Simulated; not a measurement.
Level of theory: DFT PBE, scalar-relativistic, plane waves, PAW. Cutoff 420 eV, Γ-centred meshes of about 0.25 Å⁻¹ or finer for metals and 0.3 Å⁻¹ for insulators (2π included), Gaussian smearing. No spin polarisation.

This relaxed BaHfO3 cell comes from a structure search over trial cells.

```
Ba Hf O
1.0
     4.20613    0.00000    0.00000
     0.00000    4.20613    0.00000
     0.00000    0.00000    4.20613
Ba Hf O
1 1 3
Direct
  0.50000 0.50000 0.50000
  0.00000 0.00000 0.00000
  0.00000 0.00000 0.50000
  0.50000 0.00000 0.00000
  0.00000 0.50000 0.00000
```

Task: Is this structure dynamically stable?

Result: As far as tested, yes. The phonons on a 2×2×2 q mesh of the computed 5-atom cell show no imaginary mode. After random moves of the atoms it relaxes back. The optical modes at Γ run from 95 to 495 cm⁻¹ without the long-range field that lifts LO modes in polar insulators, and the highest mode on the mesh lies at 783 cm⁻¹. The cell is of the cubic perovskite type. Ba has 12 O at 2.97 Å and 8 Hf at 3.64 Å; around Hf lie 6 O at 2.10 Å and 8 Ba at 3.64 Å; O is surrounded by 2 Hf at 2.10 Å, 4 Ba at 2.97 Å and 8 O at 2.97 Å.

Spin–orbit coupling, which can matter for Hf, is left out.

Wall-clock times, where recorded: PBE cell relaxation (5 atoms), 14 s on one thread; PBE phonon run, 3.2 min on 3 threads. They ran on Intel Xeon Platinum 8259CL (Skylake/Cascade Lake). The times give a sense of scale, and aren't a controlled comparison. The hosts were shared, so the times are rough. The program was a development build.
